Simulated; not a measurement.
Theory: DFT PBE, scalar-relativistic, plane waves, PAW. All cells share a 420 eV cutoff and Γ-centred k meshes spaced at most about 0.3 Å⁻¹ (about 0.25 or finer for metals, 2π included). No spin polarisation.

Temperature and zero-point effects are left out.

Two forms of Si2Cl were relaxed alike.

A. Space group R-3m (No. 166), trigonal, a = 3.881 Å, c = 16.501 Å. Si has 3 Si at 2.34 Å and 1 Cl at 2.41 Å; Cl is surrounded by 2 Si at 2.41 Å.

B. Space group P6/mmm (No. 191), hexagonal, a = 3.976 Å, c = 4.737 Å. Around Si lie 3 Si at 2.30 Å and 6 Cl at 3.30 Å; Cl has 12 Si at 3.30 Å (long against the sum of covalent radii).

Task: Which is lower in energy, and by how much?

Result: A is lower, by 0.32 eV/atom. A has space group R-3m (No. 166), 23.9 Å³/atom and no gap on its mesh; B has space group P6/mmm (No. 191), 21.6 Å³/atom and no gap. Counting Cl atoms around Si (those within 1.25 times the shortest such distance or 1.15 times the sum of covalent radii, 1.27 where that leaves under three; the shortest distance is added where it exceeds 1.18 times the sum of covalent radii), A has Si 1 and B has Si 6 from 3.3 Å. A and B both hold Si–Si nets. The lower one is the more open, so pressure narrows the difference. Both come from invented guesses.

Weakly bound directions are ill-defined at this level, which has no dispersion term (P6/mmm), and this can change margins and order among such cells. In R-3m, P6/mmm an odd number of electrons in the primitive cell allows no gap without spin; a larger cell or a magnetic state could open one. Cells relaxed within their symmetry can be saddle points.
